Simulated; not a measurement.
Computed with DFT PBE, scalar-relativistic, plane waves, PAW. All cells share a 420 eV cutoff and Γ-centred k meshes spaced at most about 0.3 Å⁻¹ (about 0.25 or finer for metals, 2π included). No spin polarisation.

These are static total energies at zero pressure.

Two forms of Al₅As were relaxed alike.

A.

```cif
data_structure
_symmetry_space_group_name_H-M 'Cmmm'
_symmetry_Int_Tables_number 65
_cell_length_a 4.1151
_cell_length_b 12.6775
_cell_length_c 3.9423
_cell_angle_alpha 90.000
_cell_angle_beta 90.000
_cell_angle_gamma 90.000
_cell_volume 205.67
loop_
_atom_site_label
_atom_site_type_symbol
_atom_site_symmetry_multiplicity
_atom_site_Wyckoff_symbol
_atom_site_fract_x
_atom_site_fract_y
_atom_site_fract_z
_atom_site_occupancy
Al1 Al 4 i 0.50000 0.17128 0.00000 1
Al2 Al 2 c 0.50000 0.00000 0.50000 1
Al3 Al 4 j 0.00000 0.17076 0.50000 1
As1 As 2 a 0.00000 0.00000 0.00000 1
```

B.

```cif
data_structure
_symmetry_space_group_name_H-M 'P6_322'
_symmetry_Int_Tables_number 182
_cell_length_a 5.0255
_cell_length_b 5.0255
_cell_length_c 9.3323
_cell_angle_alpha 90.000
_cell_angle_beta 90.000
_cell_angle_gamma 120.000
_cell_volume 204.12
loop_
_atom_site_label
_atom_site_type_symbol
_atom_site_symmetry_multiplicity
_atom_site_Wyckoff_symbol
_atom_site_fract_x
_atom_site_fract_y
_atom_site_fract_z
_atom_site_occupancy
Al1 Al 6 g 0.00000 0.66934 0.50000 1
Al2 Al 2 b 0.00000 0.00000 0.25000 1
Al3 Al 2 d 0.33333 0.66667 0.75000 1
As1 As 2 c 0.66667 0.33333 0.75000 1
```

Question: Which form is favoured at zero pressure, and by what margin per atom?

Answer: They are level within the accuracy (4 meV/atom apart, with B the lower in these runs). A has Al and As ordered on fcc sites, space group Cmmm (No. 65), 17.1 Å³/atom and no gap on its mesh; B has Al and As ordered on dhcp sites, space group P6_322 (No. 182), 17.0 Å³/atom and no gap. Counting Al atoms around As (those within 1.25 times the shortest such distance or 1.15 times the sum of covalent radii, 1.27 where that leaves under three; the shortest distance is added where it exceeds 1.18 times the sum of covalent radii), A has As 12 from 2.8 Å and B has As 12 from 2.9 Å. Even the lower one lies +0.07 eV/atom against the reference forms of the elements (uncorrected), so neither is stable at this level. Both come from invented guesses. The lowest form computed isn't among them: it has space group Pmm2 (No. 25), 19.3 Å³/atom and lies 91 meV/atom below the best shown.

The k mesh leaves some 4 meV/atom of noise in the energy of each metallic cell. Cells relaxed within their symmetry can be saddle points. Some candidate types were left out of the draw beforehand, so a known form may be missing.
